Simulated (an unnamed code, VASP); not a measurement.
# Two plane-wave programs on ZrS2

The input INCAR:

```
ALGO = Normal
EDIFF = 1E-7
ENCUT = 520
GGA = PE
ISIF = 2
ISMEAR = -1
LASPH = T
LCHARG = F
LREAL = F
LWAVE = F
NELM = 60
PREC = Accurate
SIGMA = 0.05
```

File KPOINTS:

```
k-points
0
Gamma
  7 7 7
```

Contents of POSCAR:

```
ZrS2
1.0
    4.3609080000      0.0000000000      0.0000000000
   -2.1804540000      3.7026100000      0.0000000000
    0.0000000000      0.0000000000      3.6090000000
Zr S
1 2
Direct
    0.6666700000      0.3333300000      0.5000000000
    0.0000000000      0.0000000000      0.5000000000
    0.3333300000      0.6666700000      0.0000000000
```

input.yaml

```yaml
crystal:
  lattice:
    - [4.360908, 0.0, 0.0]
    - [-2.180454, 3.70261, 0.0]
    - [0.0, 0.0, 3.609]
  atoms:
    - { symbol: Zr, position: [0.66667, 0.33333, 0.5] }
    - { symbol: S, position: [0.0, 0.0, 0.5] }
    - { symbol: S, position: [0.33333, 0.66667, 0.0] }
hamiltonian:
  xc: pbe
  pseudopotentials: { kind: paw }
kpoints:
  mp_grid: { grid: [7, 7, 7] }
scf:
  occupations: { method: fermi_dirac, width: 0.05 }
output:
  forces: true
  stress: true
  eigenvalues: true
```

Change from the starting cell: strain = 0.02.

Alike in both runs: task single point; functional PBE; k mesh 7 × 7 × 7; occupations fermi-dirac, width 0.05 eV; no spin polarisation.

```csv
,VASP,unnamed code
version,VASP 6.6.1,unnamed code
potentials or method,"VASP PAW PBE potentials, release 64 (Zr_sv, S)",unnamed-code PAW
plane-wave cutoff (eV),520,420
valence electrons in the cell,24,24
```

The unnamed code gave:

| Property | Result |
| --- | --- |
| gap on the k mesh at the Fermi level (eV) | 0.08 |
| least direct gap on the mesh (eV) | 0.12 |
| pressure (GPa) | -2.5 |
| largest component of the traceless stress (GPa) | 2.22 |
| rms of the force components (eV/Å) | 0.114 |

Task: Estimate VASP's values.

Result: gap on the k mesh at the Fermi level (eV): 0.08; least direct gap on the mesh (eV): 0.12; pressure (GPa): -2.6; largest component of the traceless stress (GPa): 2.22; rms of the force components (eV/Å): 0.115.

Atom by atom the forces differ by 0.000 eV/Å (rms over components).

Caveats: an odd mesh through Γ misses points on the zone boundary, where band edges often lie (VASP); odd divisions of the mesh miss points on the zone boundary, where band edges often lie, so the gap on the mesh can be too wide (unnamed code).

Run times:

|  | VASP | unnamed code |
| --- | --- | --- |
| wall time | not given | 5.7 s |
| run on | 1 core | 2 threads |
| processor | Intel Xeon Platinum 8375C (Ice Lake) | Arm Neoverse N1 |
| launch command | `mpirun -np 1 vasp_std > vasp.out` | `dft run input.yaml --threads 2 --pin off --max-ram 5632MiB --backend cpu --events-out ev --progress --plain --runs-dir out` |

Each time is that of a single run on a shared host, so it is rough. A run may also have computed things that aren't shown. The unnamed code was a development build.
